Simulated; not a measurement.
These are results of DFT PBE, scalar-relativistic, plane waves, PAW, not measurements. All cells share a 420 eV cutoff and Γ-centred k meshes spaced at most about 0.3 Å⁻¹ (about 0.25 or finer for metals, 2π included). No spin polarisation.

Each guess is relaxed in cell and atoms at zero pressure, on a coarse mesh first where it starts far from rest and then on a converged one. The steps can't lower the symmetry of the start, but it can rise. Energies are static (0 K, no zero-point motion).

Two unrelaxed guesses for ZnInH3:

Guess 1.

```
CELL_PARAMETERS angstrom
5.94487 0.00000 0.00000
0.00000 5.94487 0.00000
0.00000 0.00000 4.20365
ATOMIC_POSITIONS crystal
Zn 0.50000 0.00000 0.03005
Zn 0.00000 0.50000 0.96995
In 0.00000 0.00000 0.50000
In 0.50000 0.50000 0.50000
H 0.78468 0.78468 0.00000
H 0.71532 0.28468 0.00000
H 0.50000 0.00000 0.50000
H 0.21532 0.21532 0.00000
H 0.28468 0.71532 0.00000
H 0.00000 0.50000 0.50000
```

Guess 2.

```
CELL_PARAMETERS angstrom
5.94487 0.00000 0.00000
0.00000 5.94487 0.00000
0.00000 0.00000 4.20365
ATOMIC_POSITIONS crystal
Zn 0.50000 0.50000 0.00000
Zn 0.00000 0.00000 0.00000
In 0.00000 0.50000 0.50000
In 0.50000 0.00000 0.50000
H 0.77634 0.27634 0.00000
H 0.72366 0.77634 0.00000
H 0.50000 0.50000 0.50000
H 0.22366 0.72366 0.00000
H 0.27634 0.22366 0.00000
H 0.00000 0.00000 0.50000
```

Task: Which guess leads to the lower structure, and by how much?

Result: Guess 1 ends lower, by 26 meV/atom. Guess 1: P42_12 at 14.9 Å³/atom → P42_12 at 12.6 Å³/atom; Guess 2: P4/mbm at 14.9 Å³/atom → P4/mmm at 11.6 Å³/atom. Counting H atoms around In and Zn (those within 1.25 times the shortest such distance or 1.15 times the sum of covalent radii, 1.27 where that leaves under three; a plus sign parts nearer from farther groups; the shortest distance is added where it exceeds 1.18 times the sum of covalent radii), the end of guess 1 has Zn 5, In 4+4+4 from 2.6 Å and the end of guess 2 has Zn 6, In 12 from 2.7 Å. End of guess 1. Conventional cell: a = 5.102 Å, c = 4.837 Å. Around Zn lie 1 H at 1.69 Å and 4 H at 1.84 Å; In has 4 H at 2.60 Å, 4 H at 2.86 Å and 4 H at 3.19 Å; H on a site of symmetry 2 is surrounded by 2 Zn at 1.84 Å, 6 H at 2.58–2.63 Å and 2 In at 2.86 Å; 1 more site not described. End of guess 2. Conventional cell: a = 3.978 Å, c = 3.676 Å. Around Zn lie 2 H at 1.84 Å and 4 H at 1.99 Å; around In lie 12 H at 2.71–2.81 Å; around H on a site of symmetry mmm lie 2 Zn at 1.99 Å, 4 In at 2.71 Å and 8 H at 2.71–2.81 Å; 1 more site not described.

Ends held by symmetry can be saddle points. Even the lowest of the cells shown lies +0.34 eV/atom against the elements. For metals, differences of a few meV/atom aren't resolved. With hydrogen, zero-point motion can shift such differences by 10 meV/atom or more. Some candidate types were left out of the draw beforehand, so a known form may be missing.
